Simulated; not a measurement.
## Trial structures of Na3TaSe4

Na3TaSe4 was placed in 5 structures, borrowed from other compounds or built from prototypes, and relaxed with PBEsol and then r2SCAN+rVV10, symmetry kept. Energies are static, from a final single point; gaps are the least over its mesh and special points. The cells were built from prototypes, so some may not be known phases; spin polarisation is off.

```json
{"start": "Mg3ZnO4 type (No. 166)", "ends in": "R-3m", "volume (Å³/atom)": "21.98", "energy, r2SCAN+rVV10 (meV/atom)": "294", "gap, r2SCAN+rVV10 (eV)": "metal", "shaken (PBEsol)": "distorts, same energy"}
{"start": "Sr3PbS4 type (No. 47)", "ends in": "Pmmm", "volume (Å³/atom)": "22.71", "energy, r2SCAN+rVV10 (meV/atom)": "146", "gap, r2SCAN+rVV10 (eV)": "metal", "shaken (PBEsol)": "falls 51 meV"}
{"start": "Na3PSe4 type (No. 217)", "ends in": "I-43m", "volume (Å³/atom)": "25.31", "energy, r2SCAN+rVV10 (meV/atom)": "0", "gap, r2SCAN+rVV10 (eV)": "1.91", "shaken (PBEsol)": "returns (8 atoms)"}
{"start": "Li3SbS4 type (No. 121)", "ends in": "I-42m", "volume (Å³/atom)": "31.43", "energy, r2SCAN+rVV10 (meV/atom)": "46", "gap, r2SCAN+rVV10 (eV)": "2.58", "shaken (PBEsol)": "returns (8 atoms)"}
{"start": "Mg3NiO4 type (No. 221)", "ends in": "Pm-3m", "volume (Å³/atom)": "20.41", "energy, r2SCAN+rVV10 (meV/atom)": "433", "gap, r2SCAN+rVV10 (eV)": "metal", "shaken (PBEsol)": "falls 397 meV"}
```
Energies count from the lowest cell; the last column tells what a randomly displaced small cell does when relaxed without symmetry, which tests only the distortions that fit it.

Of the symmetric cells the lowest is the one started from Na3PSe4 type (No. 217), which ends in I-43m (No. 217), 46 meV an atom below the next (Li3SbS4 type (No. 121)). With PBEsol some shaken cells land within 15 meV an atom of the lowest symmetric one. Other structures, not tried here, could lie lower.

The cells shaken are PBEsol's, whose volumes can differ from those tabled by ten per cent. The falls are PBEsol's, in meV an atom on the shaken cell's own mesh; a cell that falls isn't a minimum, and its place in the table may change once it distorts.

The cells in order of energy (the first three):
- Na3PSe4 type (No. 217): I-43m, 25.31 Å³ an atom. Na has 8 Se at 3.03–3.55 Å; Ta has 4 Se at 2.41 Å; Se has 1 Ta at 2.41 Å and 6 Na at 3.03–3.55 Å.
- Li3SbS4 type (No. 121): I-42m, 31.43 Å³ an atom. Na is surrounded by 4 Se at 2.91 Å; Na is surrounded by 4 Se at 2.84 Å; Ta is surrounded by 4 Se at 2.40 Å; Se is surrounded by 1 Ta at 2.40 Å and 3 Na at 2.84–2.91 Å.
- Sr3PbS4 type (No. 47): Pmmm, 22.71 Å³ an atom. Na has 6 Se at 2.78–3.04 Å; Na has 2 Se at 2.71 Å; Ta has 6 Se at 2.57–2.71 Å; Se has 6 Na at 2.71–2.84 Å; Se has 2 Ta at 2.57 Å and 2 Na at 2.78 Å; Se has 2 Ta at 2.71 Å and 4 Na at 3.04 Å.

The lowest symmetric cell:
```xyz
8
Lattice="-3.6992 3.6992 3.6992 3.6992 -3.6992 3.6992 3.6992 3.6992 -3.6992" Properties=species:S:1:pos:R:3 pbc="T T T"
Na    3.6992    0.0000    0.0000
Na    0.0000    3.6992    0.0000
Na    0.0000    0.0000    3.6992
Ta    0.0000    0.0000    0.0000
Se   -1.3894    1.3894    1.3894
Se    1.3894   -1.3894    1.3894
Se    1.3894    1.3894   -1.3894
Se    2.3098    2.3098    2.3098
```

Spin-orbit coupling is left out, which matters wherever the heavy atoms make up the band edges.

Wall times with 8 atoms in the input: r2SCAN+rVV10 single point (5 runs), 5.5 to 53 s each; PBEsol relaxation (10 runs), 6.9 s to 6.4 min each; r2SCAN+rVV10 relaxation (5 runs), 13 s to 2.5 min each. They ran on 4 threads of various Arm Neoverse and Intel Xeon processors. Launch command: `dft run input.yaml --threads 4 --pin off --max-ram 4608MiB --backend cpu --events-out ev --progress --plain --runs-dir out`. The times give a sense of scale, and aren't a controlled comparison. The hosts were shared, so the times are rough. The program was a development build.
